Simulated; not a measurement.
Input

```yaml
crystal:
  lattice:
    - [0.0, 2.4903660629, 2.4903660629]
    - [2.4903660629, 0.0, 2.4903660629]
    - [2.4903660629, 2.4903660629, 0.0]
  atoms:
    - { symbol: Co, position: [0.125, 0.125, 0.125], spin: -1.777 }
    - { symbol: Co, position: [0.875, 0.875, 0.875], spin: -1.777 }
hamiltonian:
  xc: revpbe
  pseudopotentials:
    kind: paw
    paw:
      Co: "pseudopotentials/Co.paw"
basis:
  ecutwfc: 420
  fft_grid_basis: typed
kpoints:
  mp_grid: { grid: [12, 12, 12], shift: [0, 0, 0] }
magnetization:
  spin_polarized: true
scf:
  occupations: { method: fermi_dirac, width: 0.05 }
  lower_state_search: "off"
output:
  stress: true
  write_density: true
  write_potential: true
  elf: true
  volumetric_format: npy
```

Terminal output

```
Engine: dft, x86_64-unknown-linux-gnu
Pseudopotentials: kind: paw
Pseudopotential: Co, paw, valence charge 17, recommended cutoff 420 eV (normal) 
Functional definition: revPBE
  parameter kappa = 1.245
  parameter beta = 0.06672455060314922
  exchange = pbe_x(kappa = kappa, mu = beta*pi^2/3)
  correlation = pbe_c(beta = beta)
Crystal: 2 atoms, lattice volume = 30.890 Å³
Basis set: ecut = 420 eV, 609 PW (Γ)
Bands: 23, of which v1, the nominal top of the filled ones, is band 17 counted from 1 (16 counted from 0)
Symmetry: 48 space group operations
Space group: Fd-3m (ITA 227), of the structure as read, at distance tolerance 3.1e-5 Å
Magnetic group: BNS 227.128 (UNI 1630), of the structure as read, at distance tolerance 3.1e-5 Å
k-points: 72 of 1728
Non-local potential: Co, projectors of the file, l = 0: 3, l = 1: 2, l = 2: 3, l = 3: 1
PAW form: soft (Blöchl's): semilocal exchange-correlation on the pseudo side does not see the compensation charge
PAW frozen core: Co, regenerated for the run's functional, and the local potential with it (the file was generated under x = pbe(κ = 0.804, μ = 0.2195149727645171), c = pbe(β = 0.06672455060314922))
PAW one-centre angular grid: Co, 590 points (default); XC on 64 Gauss nodes
Initial density: superposition of atomic densities (chi_scale 0.1, normalization cell)
Starting moments: Σ|m| = 3.554 μB on 2 of 2 sites
Initial wavefunctions: pseudopotential atomic-orbital guess
Functional: x = revpbe(κ = 1.245, μ = 0.2195149727645171), c = pbe(β = 0.06672455060314922)
SCF iter   1: F=—  HF=-10256.887800 eV  |F-HF|=—  |Δ(HF+E_count)|=         —  Δρ=5.56e-2 (↑3.37e-2 ↓5.56e-2)  dr2=1.88e0  dr2_m=1.30e-1  M=-3.222 μB ∫|m|=3.236 μB  β_m=1.00  ethr=3.10e-3  ⟨swp⟩=5.5  Hψ=12925  notcnv=0
spin=Collinear: Kerker preconditioning applied to the charge; magnetization (m = ρ↑ − ρ↓) channel mixes plain (no charge-response kernel on spin).
SCF iter   2: F=—  HF=-10256.734259 eV  |F-HF|=—  |Δ(HF+E_count)|=   1.54e-1  Δρ=1.91e-2 (↑1.75e-2 ↓1.91e-2)  dr2=4.11e-1  dr2_m=1.84e-2  M=-3.193 μB ∫|m|=3.318 μB  β_m=1.00  ethr=3.10e-3  ⟨swp⟩=2.7  Hψ=6727  notcnv=0  defer=57
SCF iter   3: F=—  HF=-10256.690963 eV  |F-HF|=—  |Δ(HF+E_count)|=   4.33e-2  Δρ=1.29e-2 (↑1.24e-2 ↓1.29e-2)  dr2=2.12e-1  dr2_m=4.65e-3  M=-3.223 μB ∫|m|=3.385 μB  β_m=1.00  ethr=1.21e-3  ⟨swp⟩=1.5  Hψ=3625  notcnv=0  defer=63
SCF iter   4: F=—  HF=-10256.631572 eV  |F-HF|=—  |Δ(HF+E_count)|=   5.94e-2  Δρ=7.61e-3 (↑7.61e-3 ↓3.60e-3)  dr2=1.11e-2  dr2_m=5.32e-3  M=-3.283 μB ∫|m|=3.455 μB  β_m=1.00  ethr=6.22e-4  ⟨swp⟩=2.4  Hψ=5250  notcnv=0  defer=67
SCF iter   5: F=—  HF=-10256.652982 eV  |F-HF|=—  |Δ(HF+E_count)|=   2.14e-2  Δρ=5.32e-3 (↑5.32e-3 ↓2.52e-3)  dr2=7.30e-3  dr2_m=1.93e-3  M=-3.319 μB ∫|m|=3.497 μB  β_m=1.00  ethr=3.25e-5  ⟨swp⟩=2.3  Hψ=6139  notcnv=0  defer=67
SCF iter   6: F=—  HF=-10256.673158 eV  |F-HF|=—  |Δ(HF+E_count)|=   2.02e-2  Δρ=2.12e-3 (↑2.12e-3 ↓1.72e-3)  dr2=2.83e-4  dr2_m=9.29e-4  M=-3.341 μB ∫|m|=3.526 μB  β_m=1.00  ethr=2.15e-5  ⟨swp⟩=2.0  Hψ=6474  notcnv=0  defer=67
SCF iter   7: F=—  HF=-10256.681202 eV  |F-HF|=—  |Δ(HF+E_count)|=   8.04e-3  Δρ=1.73e-3 (↑1.46e-3 ↓1.73e-3)  dr2=7.66e-5  dr2_m=6.51e-4  M=-3.360 μB ∫|m|=3.549 μB  β_m=0.30  ethr=8.33e-7  ⟨swp⟩=2.0  Hψ=5701  notcnv=0  defer=67
Mixer restart at iter 7: flushing history
spin-set hold released at iteration 7 (site moments contracting): the magnetisation degrees of freedom join the quasi-Newton model from the next iteration; the mixer history was flushed
SCF iter   8: F=—  HF=-10256.688132 eV  |F-HF|=—  |Δ(HF+E_count)|=   6.93e-3  Δρ=2.39e-3 (↑1.90e-3 ↓2.39e-3)  dr2=6.21e-5  dr2_m=1.25e-3  M=-3.374 μB ∫|m|=3.565 μB  β_m=0.52  ethr=2.25e-7  ⟨swp⟩=2.0  Hψ=5838  notcnv=0  defer=67
SCF iter   9: F=—  HF=-10256.696662 eV  |F-HF|=—  |Δ(HF+E_count)|=   8.53e-3  Δρ=1.91e-3 (↑1.57e-3 ↓1.91e-3)  dr2=2.88e-5  dr2_m=8.49e-4  M=-3.412 μB ∫|m|=3.615 μB  β_m=0.80  ethr=1.83e-7  ⟨swp⟩=3.3  Hψ=7823  notcnv=0  defer=67
SCF iter  10: F=—  HF=-10256.696916 eV  |F-HF|=—  |Δ(HF+E_count)|=   2.54e-4  Δρ=4.76e-4 (↑4.76e-4 ↓2.82e-5)  dr2=4.44e-5  dr2_m=1.50e-5  M=-3.422 μB ∫|m|=3.632 μB  β_m=0.90  ethr=8.48e-8  ⟨swp⟩=2.1  Hψ=5676  notcnv=0  defer=67
SCF iter  11: F=—  HF=-10256.696926 eV  |F-HF|=—  |Δ(HF+E_count)|=   9.72e-6  Δρ=2.61e-4 (↑1.63e-4 ↓2.61e-4)  dr2=2.24e-5  dr2_m=7.02e-7  M=-3.423 μB ∫|m|=3.633 μB  β_m=0.78  ethr=8.48e-8  ⟨swp⟩=2.0  Hψ=5717  notcnv=0  defer=67
SCF iter  12: F=—  HF=-10256.696921 eV  |F-HF|=—  |Δ(HF+E_count)|=   4.86e-6  Δρ=1.63e-4 (↑1.63e-4 ↓1.49e-4)  dr2=1.92e-5  dr2_m=3.02e-8  M=-3.423 μB ∫|m|=3.634 μB  β_m=0.67  ethr=6.59e-8  ⟨swp⟩=2.0  Hψ=5679  notcnv=0  defer=67
SCF iter  13: F=—  HF=-10256.696917 eV  |F-HF|=—  |Δ(HF+E_count)|=   3.28e-6  Δρ=4.92e-5 (↑4.92e-5 ↓4.82e-5)  dr2=2.11e-6  dr2_m=3.30e-9  M=-3.423 μB ∫|m|=3.634 μB  β_m=0.75  ethr=5.64e-8  ⟨swp⟩=1.4  Hψ=3677  notcnv=0  defer=67
SCF iter  14: F=—  HF=-10256.696917 eV  |F-HF|=—  |Δ(HF+E_count)|=   3.37e-7  Δρ=1.72e-5 (↑1.72e-5 ↓1.60e-5)  dr2=2.75e-7  dr2_m=4.32e-10  M=-3.423 μB ∫|m|=3.634 μB  β_m=0.88  ethr=6.21e-9  ⟨swp⟩=2.2  Hψ=4156  notcnv=0  defer=67
SCF iter  15: F=-10256.696917 eV  HF=-10256.696917 eV  |F-HF|=9.66e-9  |Δ(HF+E_count)|=   3.60e-8  Δρ=4.07e-6 (↑4.07e-6 ↓3.55e-6)  dr2=1.31e-8  dr2_m=3.40e-11  M=-3.423 μB ∫|m|=3.634 μB  ethr=2.94e-10  ⟨swp⟩=9.7  Hψ=18676  notcnv=0
the search or the solves at the SCF's close seem to have found levels that the self-consistency loop had missed (the run counts 2). By its estimate they hold under 1e-12 electrons; where the run keeps them, the occupations were computed again with them
SCF 1 converged in 15 iterations: F = -10256.696917 eV  dr2 = 1.31e-8
SCF converged after 15 iterations
Magnetization: -3.4227 μB (15.2887 up, 18.7113 down)
Absolute magnetization: 3.6354 μB (∫|ρ↑−ρ↓|, with the PAW one-centre terms)
Spin contamination: 0.0633 ħ² per cell (⟨S²⟩ above its minimum at these occupations)
Per-site moments (μB) at R_I (Å): [(-1.7193534962428747, 0.8896471135175396), (-1.719353496242875, 0.8896471135175396)]
Free energy (F): -10256.696917 eV
Harris-Foulkes:  -10256.696917 eV  (|F-HF|=9.66e-9)
Internal energy: -10256.680696 eV  (E = F + TS)
E sigma→0 (E₀):  -10256.688807 eV
Entropy (-TS):   -0.016221 eV (-8.110 meV/atom)
Fermi energy:    11.878628 eV
--- Per-component energies (eV) ---
  E_band       = -713.058453
  E_kinetic    = 910.137236
  E_local      = -7302.207927  (includes V_loc(G=0)·N_el)
  E_nonlocal   = 917.383172
  E_hartree    = 3081.421270
  E_xc         = -315.676968
  E_vxc        = -406.596343  (∫ρ·V_xc dr)
  E_paw        = -3046.898294  (= ΣΔE_a)
  E_vpaw       = -994.629851  (= ΣTr[D̂ρ^β])
  E_aug_tail   = 0.000156  (compensation charges beyond the density's cutoff)
  E_ewald      = -4500.773433
  E_core_change = -0.065908  (= ΣΔE_core)
  E_smearing   = -0.016221  (= −TS)
  E_closure    = 0.000000  (closes the sum)
  Σ components = -10256.696917   (vs F -10256.696917, Δ=0.00e0)
--- Stress (GPa, compression-positive) ---
        9.554302       0.000000      -0.000000
        0.000000       9.554302       0.000000
       -0.000000       0.000000       9.554302
  P = ⅓ Tr σ = 9.5543 GPa (95.543 kbar)
--- Band table (eV; the first three rows and the last of 144) ---
  k-point 0 ↑: bands = ["-82.0908", "-81.8725", "-45.4571", "-45.4571", "-45.4571", "-45.0828", "-45.0828", "-45.0828", "5.2161", "10.0357", "10.0357", "10.0358", "10.0358", "10.0358", "11.8990", "11.8990", "11.8990", "13.4555", "13.4555", "25.0380", "25.0380", "25.0380", "25.4033"]
  k-point 1 ↑: bands = ["-82.0880", "-81.8751", "-45.4600", "-45.4600", "-45.4563", "-45.0841", "-45.0800", "-45.0800", "5.3501", "9.8864", "9.8864", "10.0425", "10.2187", "10.2187", "11.8236", "11.8942", "11.8942", "13.4507", "13.4507", "22.7736", "24.1976", "24.1976", "26.0226"]
  k-point 2 ↑: bands = ["-82.0799", "-81.8828", "-45.4675", "-45.4675", "-45.4541", "-45.0879", "-45.0725", "-45.0725", "5.7454", "9.7969", "9.7969", "10.0696", "10.3846", "10.3846", "11.6055", "11.9046", "11.9046", "13.4315", "13.4315", "20.3294", "23.3364", "23.3364", "25.5098"]
  k-point 71 ↓: bands = ["-84.0937", "-84.0937", "-47.5852", "-47.5852", "-47.3394", "-47.3394", "-47.0905", "-47.0905", "7.8600", "7.8600", "8.9153", "8.9153", "9.3898", "9.3898", "9.7243", "9.7243", "11.6058", "11.6058", "13.8678", "13.8678", "14.7291", "14.7291", "26.1153"]
```

Command:

```sh
dft run input.yaml --threads 2 --pin off --max-ram 5120MiB --backend cpu --events-out ev --progress --plain --runs-dir out
```

On 2 threads of Intel(R) Xeon(R) 6975P-C (Granite Rapids) (shared host) this took about 2.6 s of wall time and 4.8 s of CPU time.
